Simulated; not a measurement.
ScTe in the CsCl-type structure

Computed with an electronic-structure code (plane waves, PAW, 420 eV cutoff): PBEsol, scalar-relativistic, no spin polarisation, Γ-centred 10×10×10 mesh, 0.05 eV Gaussian smearing; PAW files: the program's generated set soft_2.

```
Sc Te
1.0
     3.57202    0.00000    0.00000
     0.00000    3.57202    0.00000
     0.00000    0.00000    3.57202
Sc Te
1 1
Direct
  0.00000 0.00000 0.00000
  0.50000 0.50000 0.50000
```

The start was a prototype's sites filled with these elements. The Crystallography Open Database lists the compound in space group P63/mmc, so this is a trial structure.

The cell above was scaled in volume, its shape and atoms being fixed by the lattice's symmetry. Energies are counted from the cell above.

| V (Å³/atom) | ΔE (meV/atom) | P (GPa) |
| --- | --- | --- |
| 21.88 | 8.9 | 3.3 |
| 22.33 | 2.1 | 1.5 |
| 22.79 | 0.0 | 0.0 |
| 23.24 | 2.1 | -1.4 |
| 23.70 | 8.1 | -2.7 |

(1) What do the points give for the equilibrium volume, the bulk modulus and its pressure derivative (third-order Birch–Murnaghan)?

Answer:

(1) V0 = 22.79 Å³/atom, B0 = 74 GPa, B0′ isn't fixed: the energies give 3.1, and a fit of the pressures differs by over 0.35.

B0·V0 = 74.3 GPa × 22.79 Å³ = 10.56 eV/atom sets the scale: near the minimum ΔE ≈ ½ B0 V0 x², with x = V/V0 − 1, and a pressure of 0.7 GPa squeezes the volume by about 1 %. At the ends of the curve: x = −4.0 % predicts 8.4 meV/atom and the run gives 8.9; x = +4.0 % predicts 8.5 meV/atom and the run gives 8.1. The curve is steeper than the parabola on the compressed side and flatter on the expanded side: the bulk modulus rises with pressure.

Spin–orbit coupling, which matters for such heavy elements, is left out. The cell is a metal with an odd number of electrons, and spin polarisation wasn't tried.

Time and hardware: 5 of the runs behind this (PBEsol single point; inputs of 2 atoms) took 1.3 to 4.4 s of wall time each (median 1.6 s), on 4 threads (processor not recorded). The program was a development build.
